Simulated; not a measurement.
A plane-wave DFT run (scalar-relativistic PAW potentials unless the input names others): input and command.

```yaml
crystal:
  lattice:
    - [0.0, 3.2714977649, 3.2714977649]
    - [3.2714977649, 0.0, 3.2714977649]
    - [3.2714977649, 3.2714977649, 0.0]
  atoms:
    - { symbol: Ta, position: [0.0, 0.0, 0.0] }
    - { symbol: Ga, position: [0.5, 0.5, 0.5] }
    - { symbol: Ga, position: [0.25, 0.25, 0.25] }
    - { symbol: Ga, position: [0.75, 0.75, 0.75] }
basis:
  ecutwfc: 420
kpoints:
  mp_grid: { grid: [12, 12, 12] }
hamiltonian:
  xc: pbe
scf:
  occupations: { method: gaussian, width: 0.1 }
  max_iter: 100
output:
  forces: true
  eigenvalues: true
  stress: true
magnetization:
  spin_polarized: "yes please"
```

```bash
dft run input.yaml --threads 1 --pin off --max-ram 2560MiB --backend cpu --events-out ev --progress --plain --runs-dir out
```

What is wrong with this input?

The program refuses it, because of a value of the wrong type (magnetization.spin_polarized: not typed → "yes please"). Without that key it is accepted.

Abridged log:
```
Error: YAML parse error: error: line 25 column 19: invalid boolean (strict mode expects true/false)
  --> <input>:25:19
   |
23 |   stress: true
24 | magnetization:
25 |   spin_polarized: "yes please"
   |                   ^ invalid boolean (strict mode expects true/false)
```